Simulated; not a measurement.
The system is SnS.

```
Sn S
1.0
     3.66318    0.00000    0.00000
     0.00000    3.66318    0.00000
     0.00000    0.00000    3.66318
Sn S
1 1
Direct
  0.00000 0.00000 0.00000
  0.50000 0.50000 0.50000
```

The cell was built by a generator and needn't be a form met in nature.

```yaml
Program: an electronic-structure code
Task: relaxation of cell and atoms
Functional: revPBE
Dispersion: D4
Potentials_or_basis: built-in PAW
Cutoff: "420 eV (not typed: the program's choice for these potentials)"
k_mesh: 7 × 7 × 7
Occupations: fermi-dirac, width 0.05 eV
Spin: no spin polarisation
```

At the start: volume 24.58 Å³/atom.

Question: Where does the relaxation end?

Answer: It ends after 7 steps and the volume is 24.96 Å³/atom (+1.6 %); space group Pm-3m (No. 221, to 0.05 Å).

Step by step:
| step | energy change (eV) | largest force (eV/Å) | volume (Å³) |
| --- | --- | --- | --- |
| 1 | 0.0000 | 0.0000 | 49.16 |
| 2 | -0.0032 | 0.0000 | 50.89 |
| 3 | -0.0337 | 0.0000 | 50.11 |
| 4 | -0.0352 | 0.0000 | 49.85 |
| 5 | -0.0356 | 0.0000 | 49.93 |
| 6 | -0.0356 | 0.0000 | 49.93 |
| 7 | -0.0357 | 0.0000 | 49.93 |

Final structure:
```
Sn S
1.0
     3.68221    0.00000    0.00000
     0.00000    3.68221    0.00000
     0.00000    0.00000    3.68221
Sn S
1 1
Direct
  0.00000 0.00000 0.00000
  0.50000 0.50000 0.50000
```

Caveat: the plane-wave basis is chosen anew once the cell has moved, so the energies of steps on either side of that aren't comparable; pairwise dispersion overbinds metals, which lowers pressure and volume; the PAW data sets come from PBE, with cores solved anew for the run's functional, which leaves a small shift of forces and pressure.

Run time: the revPBE+D4 cell relaxation behind this (2 atoms in its input) took 6.9 s (wall time) on 2 threads of Arm Neoverse V1, with a peak memory of 0.31 GiB. The command was `dft run input.yaml --threads 2 --pin off --max-ram 5632MiB --backend cpu --events-out ev --progress --plain --runs-dir out`. The host was shared, and the program was a development build.
